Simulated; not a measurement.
**Notes on KP**

```yaml
crystal:
  lattice:
    - [0.05087, 2.78832, 2.86694]
    - [2.82345, 0.04432, 2.87349]
    - [2.78015, 2.75158, 0.08761]
  atoms:
    - { symbol: K, position: [0.07296, 0.04397, 0.99324] }
    - { symbol: P, position: [0.51379, 0.52340, 0.48940] }
```

Level: r2SCAN, no spin polarisation; 500 eV; 6×6×6 (shifted by 0, 0.5, 0 steps) mesh; fermi-dirac occupations (width 0.0337 eV); the program, fixed geometry.

(1) What does the stress say?

(2) Is there a gap?

(3) What is the formation energy?

(4) Describe some of the short contacts.

(5) Which atom feels the largest force, and which way?

(6) Which element gives electrons and which takes them?

Origin: a known structure type with other elements, at an estimated volume, so it need not be a known compound. Caveats: many states at the Fermi level without spin polarisation, so a magnetic state may lie lower; the k mesh is coarse if the cell is a metal; atoms or cell far from equilibrium.

Results:

(1) The pressure is 24.1 GPa (compression positive), so with the atoms held at these fractions the cell would first expand; the forces are large, so a full relaxation may end otherwise. The principal stresses 21.9, 24.2, 26.2 GPa differ, so its shape would change too.

(2) It is a metal, with about 4.3 states/eV a cell as the mean within 0.25 eV of the Fermi level, mostly P p (93 %).

(3) 1.55 eV an atom against the elements' usual phases (free molecules for gases, crystals otherwise, with no correction for O₂ or N₂), so at this geometry it isn't bound against them. Relaxing would lower it.

(4) K–P at 2.58 Å: least valence density 0.28 e/Å³ and ELF 0.17 there. Both are smooth PAW fields, read partly inside the augmentation spheres.

(5) The largest is on K1 (and as large on other atoms): 1.99 eV/Å, components (-0.54, -1.32, -1.38). It makes 127° with the line to a nearest neighbour, P2 at 2.58 Å.

(6) Bader charges in e: K +0.62, P -0.62. In the mean K gives up most and P takes most.

Timing: the run behind this (2 atoms in its input) took 35 s of wall time on one thread (processor not recorded). The program was a development build.
